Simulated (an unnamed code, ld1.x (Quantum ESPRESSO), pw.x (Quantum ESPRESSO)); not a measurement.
## tin: does the TM potential hold in the solid?

```
Element                 : tin (Sn)
Generator               : ld1.x (Quantum ESPRESSO) 7.5
Type                    : norm-conserving Troullier–Martins (Kleinman–Bylander form)
Functional              : PBE
Relativity              : scalar-relativistic
Frozen core             : [Kr]
Valence charge          : 14
Reference configuration : 4d10 5s2 5p2
Partial waves           : 5p (bound): rc 2.25 bohr; 4d (bound): rc 1.60 bohr; 4f channel at 0.05 Ry: rc 1.85 bohr; 5s (bound): rc 1.55 bohr
Local potential         : the s channel
Core correction         : none
```

Crystal test: bcc Sn in pw.x 7.5, no spin, 12³ k-points, Fermi–Dirac smearing 0.01 Ry, cutoffs 170/680 Ry. The reference is all-electron LAPW (unnamed code) with the same functional, mesh and smearing; V0 and B0 come from Birch–Murnaghan fits to the pressures at five volumes. Errors are pseudo minus all-electron; Δ is the rms difference of the E(V) curves that follow from these fits, minima aligned, over ±6 % about the mean V0. Mesh and smearing are coarse, so the numbers serve the comparison and aren't converged zero-temperature values; the lattice is a test structure that the element need not adopt.

All-electron: a0 = 3.809 Å (V0 = 27.63 Å³/atom), B0 = 46.7 GPa.

How far does the potential miss the all-electron equation of state?

mean pressure error (GPa): +0.59; a0 (Å): 3.825; a0 error (%): +0.42; B0 error (%): -0.5; Δ (meV/atom): 3.6.

```csv
V (Å³/atom),P all-electron (GPa),P pseudo (GPa)
26.399,2.38,3.11
27.093,0.96,1.62
27.788,-0.26,0.33
28.483,-1.32,-0.79
29.177,-2.23,-1.76
```

At the middle volume, how do free energy and pressure move when the wave cutoff is lowered (ecutrho kept at four times it)?

```
cutoff (Ry)  shift of F (meV/atom)  shift of P (GPa)
         76                 +214.9            -10.59
        102                  +39.0             -0.22
        136                  +10.0             -0.32
```

Input at the middle volume:

```
&control
  calculation='scf', prefix='x', pseudo_dir='./', outdir='./tmp', tstress=.true., disk_io='low'
/
&system
  ibrav=0, nat=1, ntyp=1, ecutwfc=170, ecutrho=680, nbnd=15,
  occupations='smearing', smearing='fd', degauss=0.01
/
&electrons
  conv_thr=1e-09, mixing_beta=0.4, electron_maxstep=70
/
ATOMIC_SPECIES
Sn 1.0 Sn.UPF
CELL_PARAMETERS angstrom
  -1.90809107 1.90809107 1.90809107
  1.90809107 -1.90809107 1.90809107
  1.90809107 1.90809107 -1.90809107
ATOMIC_POSITIONS crystal
Sn 0.0000 0.0000 0.0000
K_POINTS automatic
12 12 12 0 0 0
```

```bash
pw.x < Sn.scf.in > Sn.scf.out
```

Lines of the output:

```
Message from routine setup:
     using ibrav=0 with symmetry is DISCOURAGED, use correct ibrav instead
     lattice parameter (alat)  =       6.2454  a.u.
     unit-cell volume          =     187.5227 (a.u.)^3
     number of electrons       =        14.00
     number of Kohn-Sham states=           15
     kinetic-energy cutoff     =     170.0000  Ry
     charge density cutoff     =     680.0000  Ry
     scf convergence threshold =      1.0E-09
     Exchange-correlation= PBE
     number of k points=    72  Fermi-Dirac smearing, width (Ry)=  0.0100
     iteration #  1     ecut=   170.00 Ry     beta= 0.40
     c_bands:  1 eigenvalues not converged
     total energy              =    -135.71857782 Ry
     estimated scf accuracy    <       0.00287081 Ry
     iteration #  2     ecut=   170.00 Ry     beta= 0.40
     total energy              =    -135.71862605 Ry
     estimated scf accuracy    <       0.00054371 Ry
     iteration #  3     ecut=   170.00 Ry     beta= 0.40
     total energy              =    -135.71869873 Ry
     estimated scf accuracy    <       0.00004155 Ry
     iteration #  4     ecut=   170.00 Ry     beta= 0.40
     total energy              =    -135.71870130 Ry
     estimated scf accuracy    <       0.00000036 Ry
     iteration #  5     ecut=   170.00 Ry     beta= 0.40
     total energy              =    -135.71870156 Ry
     estimated scf accuracy    <       0.00000008 Ry
     iteration #  6     ecut=   170.00 Ry     beta= 0.40
     total energy              =    -135.71870156 Ry
     estimated scf accuracy    <          2.1E-09 Ry
     iteration #  7     ecut=   170.00 Ry     beta= 0.40
     the Fermi energy is    10.7351 ev
!    total energy              =    -135.71870156 Ry
     estimated scf accuracy    <          1.7E-10 Ry
     smearing contrib. (-TS)   =      -0.00268760 Ry
     The total energy is F=E-TS. E is the sum of the following terms:
     one-electron contribution =     -55.88178317 Ry
     hartree contribution      =      35.66410953 Ry
     xc contribution           =     -16.58883605 Ry
     ewald contribution        =     -98.90950428 Ry
     convergence has been achieved in   7 iterations
          total   stress  (Ry/bohr**3)                   (kbar)     P=        3.28
```

The run at the middle volume (72 k-points, 7 iterations) took about 99 s on one core of a shared host (Neoverse-V2, 96 threads, 742 GiB, load 44).
